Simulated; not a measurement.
All numbers below come from an electronic-structure code, DFT PBE, scalar-relativistic, plane waves, PAW. All cells share a 420 eV cutoff and Γ-centred k meshes spaced at most about 0.3 Å⁻¹ (about 0.25 or finer for metals, 2π included). No spin polarisation.

Temperature and zero-point effects are left out.

Two forms of Si₆Sn were relaxed alike.

A.

```
Si Sn
1.0
     7.32348    0.00000    0.00000
    -3.66174    6.34232    0.00000
     0.00000    0.00000    2.61859
Si Sn
6 1
Cartesian
  0.6026 2.8711 0.0000
  2.7877 0.9137 0.0000
  5.1384 1.9574 0.0000
  0.8740 5.4287 0.0000
  3.0591 3.4712 0.0000
  -1.4766 4.3849 0.0000
  0.0000 0.0000 0.0000
```

B.

```
Si Sn
1.0
    -3.34743    3.34743    3.34743
     3.34743   -3.34743    3.34743
     3.34743    3.34743   -3.34743
Si Sn
6 1
Direct
  0.50000 0.25000 0.75000
  0.75000 0.25000 0.50000
  0.25000 0.75000 0.50000
  0.25000 0.50000 0.75000
  0.50000 0.75000 0.25000
  0.75000 0.50000 0.25000
  0.00000 0.00000 0.00000
```

Problem. Which would you expect to be lower, and how large is the difference?

Solution. B is lower, by 92 meV/atom. A has space group P6/m (No. 175), 17.4 Å³/atom and no gap on its mesh; B has space group Im-3m (No. 229), 21.4 Å³/atom and no gap. Counting Si atoms around Sn (those within 1.25 times the shortest such distance or 1.15 times the sum of covalent radii, 1.27 where that leaves under three; the shortest distance is added where it exceeds 1.18 times the sum of covalent radii), A has Sn 6 and B has Sn 24 from 3.7 Å. The lower one is the more open, so pressure narrows the difference. Even the lower one lies +0.32 eV/atom against the reference forms of the elements (uncorrected), so neither is stable at this level. Both come from invented guesses. The lowest form computed isn't among them: it has space group Cmcm (No. 63), 19.4 Å³/atom and lies 111 meV/atom below the best shown.

Cells relaxed within their symmetry can be saddle points. Some types were kept out of the candidates beforehand, so the set may lack a known form.
